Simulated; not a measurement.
SrGaSnH: reading a single point

```
Ga H Sn Sr
1.0
     4.53244    0.00000    0.00000
    -2.26622    3.92521    0.00000
     0.00000    0.00000    5.35603
Ga H Sn Sr
1 1 1 1
Cartesian
  2.2664 1.3083 3.1477
  2.2664 1.3083 4.8697
  -0.0002 2.6169 2.4606
  0.0000 0.0000 0.0000
```

Level: r2SCAN, no spin polarisation; 500 eV; 9×9×6 Γ-centred mesh; fermi-dirac occupations (width 0.1 eV); the program, fixed geometry.

Question: What do density and ELF say about some of the short contacts?

Answer: Ga–H at 1.72 Å: least valence density 0.55 e/Å³ and ELF 0.43 there. Sr–H at 2.66 Å: least valence density 0.10 e/Å³ and ELF 0.07 there, a closed-shell (ionic or weak) contact. Sn–Ga at 2.71 Å: least valence density 0.35 e/Å³ and ELF 0.64 there. Both are smooth PAW fields, read partly inside the augmentation spheres.

Question: Is there a gap, and of what kind?

Answer: The gap is 0.60 eV, direct at the points sampled.

Question: Give the Bader charges.

Answer: Bader charges in e: Sr +1.46, Ga -0.00, Sn -0.85, H -0.61. In the mean Sr gives up most and Sn takes most.

Question: Is the cell too large or too small?

Answer: The pressure is -2.6 GPa (compression positive), so with the atoms held at these fractions the cell would first shrink.

Origin: a known structure type with other elements, at an estimated volume, so it need not be a known compound. Caveats: no spin-orbit coupling, which can shift this gap by tenths of an eV.

The run behind this (4 atoms in its input) took 64 s (wall time) on one thread (processor not recorded). The program was a development build.
